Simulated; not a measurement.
# Gradients around a point defect in LiF with Zn replacing Li

Defect: Zn replacing Li, cell charge +1, 54 atoms; a supercell of LiF (rock salt type, Fm-3m) built from a structure deposited in the COD, with the ions relaxed around the defect (PBE).

Space group Fm-3m (No. 225); a = 12.0840 Å.

```csv
site,Wyckoff,site symmetry,x,y,z
Zn,4a,m-3m,0.0000,0.0000,0.0000
Li2,48h,m.m2,0.1715,0.1715,0.0000
Li5,32f,.3m,0.3332,0.1668,0.1668
Li15,24e,4m.m,0.5000,0.5000,0.3364
F28,32f,.3m,0.1660,0.1660,0.1660
F30,24e,4m.m,0.5000,0.5000,0.1677
F32,48i,m.m2,0.5000,0.3336,0.3336
F41,4b,m-3m,0.5000,0.5000,0.5000
```

One atom of each set is listed; the run and its k-mesh use a cell of 54 atoms with edges of 8.54, 8.54, 8.54 Å.

All values are calculated (DFT, r2SCAN, plane waves and PAW, scalar-relativistic, 500 eV cutoff, Γ-centred 3×3×3 k-points, Fermi–Dirac smearing 0.01 eV, cell charge +1), not measured.

V_zz is the principal component of the electric field gradient with the largest magnitude, η = (V_xx − V_yy)/V_zz and C_Q = eQV_zz/h.

Moments used: Q(67Zn) = 122.0 mb; Q(7Li) = -40.10 mb. A dash for C_Q marks nuclei without such a moment.

**Question.** What gradients do the nuclei at and around the defect feel?

**Answer.** The run is not spin-polarised.

| site | atoms alike | distance (Å) | to the next image (Å) | V_zz (10²¹ V/m²) | η | C_Q (MHz) |
| --- | --- | --- | --- | --- | --- | --- |
| Zn | 1 | 0.00 | 8.54 | 0.00 | – | 0 |
| F30 | 6 | 2.03 | 7.25 | 4.39 | 0.00 | – |
| Li2 | 12 | 2.93 | 5.61 | 0.052 | 0.54 | -0.050 |
| F28 | 8 | 3.48 | 6.05 | -0.032 | 0.00 | – |
| Li15 | 6 | 4.07 | 6.36 | 0.034 | 0.00 | -0.033 |
| F32 | 12 | 4.51 | 4.51 | 0.28 | 0.03 | – |
| Li5 | 8 | 4.93 | 4.93 | -0.007 | 0.00 | 0.007 |
| F41 | 1 | 6.04 | 6.04 | 0.00 | – | – |

In the pure host every site is cubic and has no gradient, so all of these come from the defect and its images; values under about 0.05 can also be noise of the relaxation.

The impurity has 6 F at 2.03 Å.

The defect repeats with the cell of 54 atoms, so it feels its images. F32, Li5 and F41 lie about as near to a second image as to the first, so V_zz and η there (zeros too) aren't those beside a lone defect. The relaxation keeps the site symmetry m-3m of the start, so the impurity can't leave its site; a start off the site could end lower. A uniform background compensates the cell's charge. With these PAW files V_zz is typically within 2 to 3 % of all-electron values, but misses above 10 % occur on Li.

Run time: the run behind this (54 atoms in its input) took 1.9 min of wall time on one thread of Arm Neoverse V1, with a peak memory of 2 GiB. Command: `dft run input.yaml --threads 1 --pin off --max-ram 3072MiB --backend cpu --events-out ev --progress --plain --runs-dir out`. The machine was shared, so the time is rough. The program was a development build.
